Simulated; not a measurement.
**Sc2SiF2: a bulk modulus from differences**

The structure comes from a generated guess, relaxed at this level; another structure or a mixture of phases may lie lower.

The calculation used DFT PBE, scalar-relativistic, plane waves, PAW. Settings of the last relaxation (5-atom cell): 420 eV, 12×12×12 k points, Gaussian smearing of 0.10 eV, no spin polarisation.

```xyz
5
Lattice="-1.6481 1.8047 6.0454 1.6481 -1.8047 6.0454 1.6481 1.8047 -6.0454" Properties=species:S:1:pos:R:3 pbc="T T T"
Sc    0.0000    1.8047    4.4689
Sc    1.6481    0.0000    1.5765
Si    0.0000    1.8047    0.0000
F     0.0000    0.0000    3.0583
F     0.0000    0.0000    9.0325
```

The cell was set to several volumes, with shape and atoms relaxed at each where symmetry leaves them free. Pressure is positive in compression, and energies count from the lowest row. No row has a gap on its mesh.

| row | V (Å³/atom) | P (GPa) | ΔE (meV/atom) |
| --- | --- | --- | --- |
| 1 | 12.659 | 16.56 | 79.8 |
| 2 | 13.090 | 11.42 | 42.5 |
| 3 | 13.522 | ? | ? |
| 4 | 13.953 | 3.25 | 4.2 |
| 5 | 14.385 | 0.00 | 0.0 |
| 6 | 14.816 | -2.78 | 3.9 |
| 7 | 15.248 | -5.10 | 14.6 |
| 8 | 15.823 | -7.53 | 37.7 |

Question: Find B = −V·ΔP/ΔV from rows 4 and 6 and from rows 1 and 2, and from the two its slope B′ and its value B0 at zero pressure.

Answer: Rows 4 and 6 give −(13.953 + 14.816)/2 × (-2.78 − (3.25))/(14.816 − 13.953) = 100.5 GPa at a mean pressure of 0.24 GPa. Rows 1 and 2 give −(12.659 + 13.090)/2 × (11.42 − (16.56))/(13.090 − 12.659) = 153.5 GPa at a mean pressure of 13.99 GPa. So B′ = (153.5 − 100.5)/(13.99 − (0.24)) = 3.85 and B0 = 100.5 − 3.85 × (0.24) = 99.6 GPa. A third-order Birch–Murnaghan fit to all the energies gives B0 = 99.0 GPa and B′ = 4.2.

Question: Estimate the pressure and energy of row 3.

Answer: From row 5, V0 = 14.385 × (1 + (0.00)/99.6) = 14.385 Å³/atom. Murnaghan's form P = (B0/B′)·[(V0/V)^B′ − 1] gives (99.6/3.85) × [(14.385/13.522)^3.85 − 1] = 6.96 GPa; the computed pressure is 7.02 GPa, so the estimate is off by -0.06 GPa. The work of compression from row 4, with the mean of the two pressures, gives ΔE = 4.2 + (6.96 + 3.25)/2 × (13.953 − 13.522)/160.2 × 1000 = 17.9 meV/atom (1 eV/Å³ = 160.2 GPa); the computed value is 17.9 meV/atom.

All volumes keep the k mesh of the relaxed cell. A later test with randomly moved atoms came back to the same energy, though modes that don't fit the test's cell weren't probed.

Wall times with 5 atoms in the input, where recorded: PBE cell relaxation (2 runs), 57 s to 3.6 min each; PBE fixed-volume relaxation (7 runs), 2.3 to 3.6 min each. They ran on one thread of Arm Neoverse V2. Launch command: `dft run input.yaml --threads 1 --pin off --max-ram 2560MiB --backend cpu --events-out ev --progress --plain --runs-dir out`. The times give a sense of scale, and aren't a controlled comparison. The hosts were shared with other jobs. The program was a development build.
